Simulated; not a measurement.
Computed properties of PtTe2 (1T monolayer)

All numbers come from a plane-wave code. Note: simulated data, non-magnetic, for a generated structure that need not be the stable one.

Structure: PtTe2 (1T monolayer), at its r2SCAN minimum. The sheet's in-plane cell has a = 3.983 Å, b = 3.983 Å (γ = 120.0°), and its outermost atoms lie 2.79 Å apart along the normal. Pt has 6 Te at 2.69 Å; Te has 3 Pt at 2.69 Å.

Relaxed lattice by functional, symmetry kept:
```
functional  k mesh  a (Å)  thickness (Å)
       PBE   6×6×1  4.027           2.77
    r2SCAN   6×6×1  3.983           2.79
    PBEsol   6×6×1  3.972           2.75
       LDA   6×6×1  3.941           2.74
     HSE06   6×6×1  3.971           2.76
```

Gaps on the r2SCAN cell, each the least over its mesh and the special points:
```tsv
level	k mesh	gap (eV)	kind	edges	least direct gap (eV)
LDA	12×12×1	0.67	indirect	Γ → K–Γ (0.27)	1.06
PBE	12×12×1	0.71	indirect	Γ → K–Γ (0.30)	1.12
PBE+SOC	12×12×1	0.32	indirect	Γ → K–Γ (0.27)	0.90
r2SCAN	12×12×1	0.86	indirect	Γ → K–Γ (0.27)	1.29
r2SCANh	6×6×1	1.23	indirect	Γ → K–Γ (0.27)	1.67
HSE06	6×6×1	1.11	indirect	Γ → K–Γ (0.27)	1.56
HSE06+SOC	6×6×1	0.69	indirect	Γ → K–Γ (0.27)	1.35
PBE0	6×6×1	1.72	indirect	Γ → K–Γ (0.27)	2.14
r2SCAN0	6×6×1	1.81	indirect	Γ → K–Γ (0.27)	2.26
```
PBE, PBE+SOC, HSE06+SOC: smearing of 0.02 eV; the others have fixed occupations.
Wave cutoffs: 420 eV, 500 eV (r2SCAN, r2SCANh, r2SCAN0).
Points off the special ones are mesh points or PBE's searched band edges, reused at the other levels.

HSE06 gives an indirect gap of 1.11 eV, from Γ to K–Γ (0.27 of the way from K); the least direct gap is 1.56 eV at Γ–M (0.40 of the way from Γ). Spin-orbit coupling changes the PBE gap by -0.39 eV, to 0.32 eV. Spin-orbit coupling changes the HSE06 gap by -0.42 eV, to 0.69 eV.

r2SCAN covers 37 % of the step from PBE to HSE06. For gaps to 0.1 eV, spin-orbit coupling (up to 0.42 eV here) has to be included. All these functionals give a gap of the same kind, indirect.

Only the levels marked +SOC include spin-orbit coupling.

The meshes of the hybrids are coarse, so their gaps aren't converged to the digits shown.

Time and hardware: 14 timed runs behind this (inputs of 3 atoms) took 7 s to 2.3 min of wall time each (median 29 s), on 2 threads of AMD EPYC 7R13 (Zen 3), plus one NVIDIA H100 GPU for 11 of the runs. Among them: LDA single point, 7 s on 2 threads; r2SCAN single point, 17 s on 2 threads; r2SCAN relaxation, 20 s on one NVIDIA H100 GPU, with 2 threads; r2SCANh single point, 51 s on one NVIDIA H100 GPU, with 2 threads; PBE0 single point, 97 s on one NVIDIA H100 GPU, with 2 threads; HSE06 relaxation, 2.3 min on one NVIDIA H100 GPU, with 2 threads. Each time covers all that its run computed. The hosts were shared, so the times are rough. The program was a development build.
